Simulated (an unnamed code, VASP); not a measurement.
## One calculation of SiS2, two programs

The input INCAR:

```
SYSTEM = SiS2
  ALGO = Normal
  EDIFF = 1E-6
  ENCUT = 520
  GGA = PS
  ISIF = 2
  ISMEAR = 0
  LASPH = .TRUE.
  LCHARG = .FALSE.
  LREAL = .FALSE.
  LWAVE = .FALSE.
  NBANDS = 15
  NELM = 100
  PREC = Accurate
  SIGMA = 0.01
```

KPOINTS

```
k-points
0
G
  6 6 6
  0 0 0
```

File POSCAR:

```
SiS2
1.0
    1.6410605768      0.9474667658      5.9318987607
   -1.6410605768      0.9474667658      5.9318987607
    0.0000000000     -1.8949335315      5.9318987607
Si S
1 2
Direct
    0.0000000000      0.0000000000      0.0000000000
    0.2596321464      0.2596321464      0.2596321464
    0.7403678536      0.7403678536      0.7403678536
```

Input for the unnamed code:

```yaml
crystal:
  lattice:
    - [1.6410605768, 0.9474667658, 5.9318987607]
    - [-1.6410605768, 0.9474667658, 5.9318987607]
    - [0.0, -1.8949335315, 5.9318987607]
  atoms:
    - { symbol: Si, position: [0.0, 0.0, 0.0] }
    - { symbol: S, position: [0.2596321464, 0.2596321464, 0.2596321464] }
    - { symbol: S, position: [0.7403678536, 0.7403678536, 0.7403678536] }
kpoints:
  mp_grid: { grid: [6, 6, 6] }
hamiltonian:
  xc: pbesol
scf:
  occupations: { method: fixed }
  n_extra_bands: 4
output:
  forces: true
  stress: true
  eigenvalues: true
```

The cell was built by a generator and needn't be a form met in nature.

Alike in both runs: task single point; functional PBEsol; k mesh 6 × 6 × 6; no spin polarisation.

```csv
,VASP,unnamed code
version,VASP 6.6.1,unnamed code
potentials or method,"VASP PAW PBE potentials, release 64 (Si, S)","plane waves, PAW"
plane-wave cutoff (eV),520,420
occupations,"gaussian, width 0.01 eV",fixed
valence electrons in the cell,16,16
```

```csv
,VASP,unnamed code,unnamed code less VASP
gap on the k mesh at the Fermi level (eV),1.12,1.12,-0.003
pressure (GPa),-0.3,-0.2,+0.05
largest component of the traceless stress (GPa),0.99,0.97,-0.017
rms of the force components (eV/Å),0.009,0.010,+0.0007
```

Atom by atom the forces differ by 0.001 eV/Å (rms over components).

Caveats: the PAW data sets were made with another functional, which shifts forces and pressure a little (VASP). Expect the measured gap to be larger: semilocal functionals such as PBEsol lack the derivative discontinuity. A k mesh can miss the band edges.

Time and hardware:

- unnamed code: 2.2 s of wall time on 4 threads (processor not recorded), started by `dft run input.yaml --threads 4 --pin off --max-ram 3686MiB --backend cpu --events-out ev --progress --plain --runs-dir out`.

Each run was timed once on a shared host, so it is rough. A time includes anything else that the run computed. The unnamed code was a development build. These times show the scale of the cost.
